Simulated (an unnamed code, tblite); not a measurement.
## A script for SrHfN$_{2}$ (GFN2-xTB)

These are simulated results from tblite 0.8.0, not measurements. The cell was built from a prototype and was relaxed with r2SCAN in plane waves (unnamed code). It may be hypothetical. All runs are without spin polarisation.

The symmetry is R-3m (No. 166, trigonal); conventional cell a = 3.341 Å, c = 17.711 Å, 14.27 Å³ an atom. Sr is surrounded by 6 N at 2.63 Å; Hf is surrounded by 6 N at 2.26 Å; N is surrounded by 3 Hf at 2.26 Å and 3 Sr at 2.63 Å.

tblite solves periodic systems at the zone centre alone, so the script builds a cluster of 3×3×1 conventional cells (108 atoms), which folds in a coarse mesh of k points.

The script, run.py:

```python
import json
from ase import Atoms
from ase.build import make_supercell
from ase.units import Bohr, GPa, Hartree
from tblite.interface import Calculator

atoms = Atoms(['Sr', 'Hf', 'N', 'N'],
              cell=[[1.6705995, 0.96452107, 5.90375226], [-1.6705995, 0.96452107, 5.90375226], [0.0, -1.92904214, 5.90375226]],
              scaled_positions=[[1.0, 0.0, 0.0], [0.5, 0.5, 0.5], [0.232802715, 0.232802715, 0.232802715], [0.767197285, 0.767197285, 0.767197285]],
              pbc=True)
cluster = make_supercell(atoms, [[3, -3, 0], [0, 3, -3], [1, 1, 1]])
calc = Calculator('GFN2-xTB', cluster.numbers, cluster.positions / Bohr, lattice=cluster.cell[:] / Bohr, periodic=cluster.pbc)
calc.set('temperature', 0.02 / Hartree)
calc.set('max-iter', 150)
res = calc.singlepoint()
levels = res.get('orbital-energies') * Hartree
nv = round(res.get('orbital-occupations').sum() / 2)
cells = len(cluster) // len(atoms)
out = {'energy_per_cell': res.get('energy') * Hartree / cells, 'homo': levels[nv - 1], 'lumo': levels[nv],
       'stress': (-res.get('virial') * Hartree / cluster.get_volume() / GPa).tolist(), 'charges': res.get('charges')[:len(atoms)].tolist(), 'electrons': 2 * nv / cells}
json.dump(out, open('results.json', 'w'))
for key, value in out.items():
    print(key, value)
```

Command: `python run.py`.

Output:

```
------------------------------------------------------------
  cycle        total energy    energy error   density error
------------------------------------------------------------
      1     -171.8879005512  -1.7259659E+02   2.0568573E+00
      2     -155.2539688556   1.6633932E+01   1.4357351E+00
      3     -156.6046439050  -1.3506750E+00   2.2135149E+00
      4     -202.1708230689  -4.5566179E+01   4.3434790E-01
      5     -193.5610142146   8.6098089E+00   1.5557358E+00
      6     -198.0538162770  -4.4928021E+00   1.3889961E+00
      7     -201.3783431356  -3.3245269E+00   1.2731166E+00
      8     -213.9922766380  -1.2613934E+01   3.7535876E-01
      9     -212.9861109405   1.0061657E+00   4.6640596E-01
     10     -213.3606162338  -3.7450529E-01   3.8214058E-01
     11     -213.4566798583  -9.6063625E-02   3.6472539E-01
     12     -213.8482677474  -3.9158789E-01   2.6917150E-01
     13     -214.0073566552  -1.5908891E-01   2.0339220E-01
     14     -213.9884384229   1.8918232E-02   9.6726727E-02
     15     -214.4077252605  -4.1928684E-01   8.7202162E-02
     16     -214.5188036852  -1.1107842E-01   2.4671289E-02
     17     -214.5240072506  -5.2035655E-03   1.8760032E-02
     18     -214.5203599465   3.6473041E-03   2.0325778E-02
     19     -214.5204517476  -9.1801100E-05   2.2465471E-02
     20     -214.5259820639  -5.5303163E-03   1.6503723E-02
     21     -214.5279949292  -2.0128653E-03   1.3342904E-02
     22     -214.5271736914   8.2123777E-04   1.4704381E-02
     23     -214.5277486096  -5.7491819E-04   1.3077839E-02
     24     -214.5290637080  -1.3150984E-03   9.5624102E-03
     25     -214.5293980327  -3.3432477E-04   5.8687057E-03
     26     -214.5294320664  -3.4033642E-05   5.7400216E-03
     27     -214.5289348406   4.9722576E-04   4.8272753E-03
     28     -214.5291719080  -2.3706736E-04   3.8089265E-03
     29     -214.5294822678  -3.1035982E-04   3.3969191E-03
     30     -214.5293800912   1.0217660E-04   3.6693083E-03
     31     -214.5294584243  -7.8333154E-05   3.5965139E-03
     32     -214.5296868988  -2.2847444E-04   2.3406866E-03
     33     -214.5297027046  -1.5805778E-05   2.1267743E-03
     34     -214.5296998611   2.8434406E-06   2.1288584E-03
     35     -214.5297024414  -2.5802533E-06   1.8348401E-03
     36     -214.5296902329   1.2208447E-05   1.5704680E-03
     37     -214.5296314505   5.8782482E-05   1.8866705E-03
     38     -214.5295580649   7.3385594E-05   1.7585017E-03
     39     -214.5296803532  -1.2228830E-04   1.1511548E-03
     40     -214.5297103540  -3.0000814E-05   1.0234682E-03
     41     -214.5297066513   3.7026765E-06   1.0168863E-03
     42     -214.5297275994  -2.0948103E-05   8.9925040E-04
     43     -214.5297346413  -7.0419500E-06   8.2628628E-04
     44     -214.5297370963  -2.4550012E-06   8.0455883E-04
     45     -214.5297385430  -1.4466640E-06   7.7609162E-04
     46     -214.5297395518  -1.0087883E-06   7.6315302E-04
     47     -214.5297386128   9.3899610E-07   7.7626922E-04
     48     -214.5297429875  -4.3747207E-06   6.3144968E-04
     49     -214.5297518393  -8.8518184E-06   4.5581841E-04
     50     -214.5297539618  -2.1224750E-06   3.2292917E-04
     51     -214.5297540973  -1.3549246E-07   3.1965031E-04
     52     -214.5297539517   1.4560899E-07   3.0571871E-04
     53     -214.5297541730  -2.2132625E-07   2.4339699E-04
     54     -214.5297540156   1.5744206E-07   2.4797921E-04
     55     -214.5297539295   8.6134321E-08   2.2471551E-04
     56     -214.5297529957   9.3379575E-07   3.1494430E-04
     57     -214.5297548426  -1.8469474E-06   2.1237079E-04
     58     -214.5297547185   1.2411664E-07   2.2030878E-04
     59     -214.5297550635  -3.4501645E-07   1.6641917E-04
     60     -214.5297550667  -3.2368348E-09   1.6651152E-04
     61     -214.5297550714  -4.6797197E-09   1.5520595E-04
     62     -214.5297552043  -1.3287300E-07   1.1522248E-04
     63     -214.5297551704   3.3894082E-08   1.4615555E-04
     64     -214.5297551143   5.6147087E-08   1.4201985E-04
     65     -214.5297548058   3.0842239E-07   1.6401155E-04
     66     -214.5297547774   2.8479008E-08   1.6956013E-04
     67     -214.5297547024   7.4931307E-08   1.7721467E-04
     68     -214.5297545942   1.0823084E-07   1.8500991E-04
     69     -214.5297546474  -5.3164342E-08   1.7873466E-04
     70     -214.5297546707  -2.3395501E-08   1.7615025E-04
     71     -214.5297546026   6.8196414E-08   1.7595514E-04
     72     -214.5297551123  -5.0978096E-07   6.0075467E-05
     73     -214.5297551263  -1.3982060E-08   5.7744489E-05
     74     -214.5297551293  -2.9762646E-09   5.8180242E-05
     75     -214.5297550878   4.1470429E-08   5.7093374E-05
     76     -214.5297550956  -7.7475306E-09   4.6381203E-05
     77     -214.5297551129  -1.7298703E-08   4.1059220E-05
     78     -214.5297551213  -8.4117744E-09   2.7165042E-05
     79     -214.5297551312  -9.9271062E-09   2.3798828E-05
     80     -214.5297551318  -5.6618887E-10   2.3682031E-05
     81     -214.5297551409  -9.1640686E-09   1.6949891E-05
------------------------------------------------------------

energy_per_cell -216.20933262418478
homo -9.629291268395649
lumo -9.327066903261962
stress [[-12.428481631289204, -0.00021881357350033952, -5.293681538467491e-07], [-0.0002188135735001733, -12.428734134233533, 3.1298928231009996e-06], [-5.293681537196367e-07, 3.1298928224266106e-06, -39.89375828677306]]
charges [0.12843954264698687, 1.0574260922553622, -0.5929317966215961, -0.5929246741203293]
electrons 16.0
```

The cycle table is in hartree for the whole cluster, and the lines after it are in eV (the energy for one cell). The printed stress is in GPa and positive in compression, and the pressure is its mean diagonal.

GFN2-xTB gives a gap of 0.30 eV. On the same cell, plane-wave PBE (unnamed code, 8×8×8 k points and the special points) gives a gap of 0.29 eV and r2SCAN a gap of 0.63 eV; on shared hosts these took about 5.9 and 16 core-seconds on the 4-atom cell. Spin-orbit coupling, left out in all these runs, can cut or reorder the gap by tenths of an eV, up to about 1 eV with Pb or Bi. xTB was fitted to molecules, so gaps, charges and pressures of solids can be far off, and the gap also depends on the size of the cluster.

The pressure on this cell is -21.6 GPa (positive in compression).

xTB was fitted mostly to molecules, and a small cluster samples few k points, so gaps, pressures and kinks along a curve can be far from a solid's.

No spin-orbit coupling is included; it can move band edges with weight on the heavy atoms by tenths of an eV.
